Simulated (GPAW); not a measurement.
SmO:

```
CELL_PARAMETERS angstrom
3.07984 0.00000 0.00000
0.00000 3.07984 0.00000
0.00000 0.00000 3.07984
ATOMIC_POSITIONS crystal
Sm 0.00000 0.00000 0.00000
O 0.50000 0.50000 0.50000
```

The cell comes from a database or a generator and needn't be the stable form of this composition.

| Item | Value |
| --- | --- |
| Program | GPAW 26.7.0 |
| Task | relaxation of cell and atoms |
| Functional | LDA |
| Potentials or basis | the program's PAW data sets (release 1.2.1) made for this functional |
| Cutoff | 800 eV |
| Basis | pw |
| k mesh | 7 × 7 × 7 |
| Occupations | fermi-dirac, width 0.05 eV |
| Spin | collinear spin, ferromagnetic start |
| Starting moments | [5.0, 0.0] μB |

At the start: pressure -11.0 GPa; volume 14.61 Å³/atom.

Problem. How do energy, volume and symmetry change on relaxing?

Solution. Over 4 steps the energy falls by 50.0 meV/atom and the volume is 13.30 Å³/atom (-9.0 %); space group Pm-3m (No. 221, to 0.05 Å); moment 5.94 μB per cell.

The path:
```tsv
step	energy change (eV)	largest force (eV/Å)	pressure (GPa)	volume (Å³)
1	0.0000	0.0000	-11.02	29.21
2	-0.0392	0.0000	-8.95	28.59
3	-0.0987	0.0000	1.46	26.31
4	-0.0999	0.0000	-0.11	26.59
```

Final structure:
```cif
data_structure
_symmetry_space_group_name_H-M 'P 1'
_symmetry_Int_Tables_number 1
_cell_length_a 2.9849
_cell_length_b 2.9849
_cell_length_c 2.9849
_cell_angle_alpha 90.000
_cell_angle_beta 90.000
_cell_angle_gamma 90.000
_cell_volume 26.59
loop_
_atom_site_label
_atom_site_type_symbol
_atom_site_fract_x
_atom_site_fract_y
_atom_site_fract_z
_atom_site_occupancy
Sm1 Sm 0.00000 0.00000 0.00000 1
O1 O 0.50000 0.50000 0.50000 1
```

Caveat: one-centre terms of the f shell are cut off; the magnetic or orbital state may not be the lowest; each step starts from the last one's moments, so a moment once lost doesn't come back; the real-space grid changes only in steps as the cell moves; without U or exact exchange the f levels are misplaced, which can close gaps and shift moments and volumes.

The LDA cell relaxation behind this (2 atoms in its input) needed 2.1 min of wall time on one thread of Arm Neoverse V1. The host was shared with other jobs, which can slow a run.
